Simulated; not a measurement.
## AuI: reading a single point

```xyz
4
Lattice="4.9740 0.0000 0.0000 0.0000 4.9740 0.0000 0.0000 0.0000 4.2856" Properties=species:S:1:pos:R:3 pbc="T T T"
Au    0.0000    0.0000    0.0000
I     0.0000    2.4870    2.1428
I     2.4870    0.0000    2.1428
Au    2.4870    2.4870    0.0000
```

Level: PBE, no spin polarisation; 420 eV; 7×7×8 Γ-centred mesh; fermi-dirac occupations (width 0.0335 eV); the program, fixed geometry.

(1) Describe some of the short contacts.

(2) Metal or insulator?

(3) Is it stable against the elements?

(4) Which element gives electrons and which takes them?

Origin: a known structure type with other elements, at an estimated volume, so it need not be a known compound.

## Answers

(1) Au–I at 3.28 Å: least valence density 0.16 e/Å³ and ELF 0.16 there. Au–Au at 3.52 Å: least valence density 0.09 e/Å³ and ELF 0.10 there. I–I at 3.52 Å: least valence density 0.12 e/Å³ and ELF 0.11 there. These are pseudo-fields; inside the PAW spheres they differ from the all-electron ones.

(2) It is a metal, with about 2.6 states/eV a cell as the mean within 0.25 eV of the Fermi level, mostly I p (69 %) and Au s (17 %).

(3) 0.65 eV an atom against the elements' usual phases (free molecules for gases, crystals otherwise, with no correction for O₂ or N₂), so at this geometry it isn't bound against them. Relaxing would lower it.

(4) Bader charges in e: Au +0.06, I -0.06. In the mean Au gives up most and I takes most.

Run time: the run behind this (4 atoms in its input) took 26 s (wall time) on one thread (processor not recorded). The program was a development build.
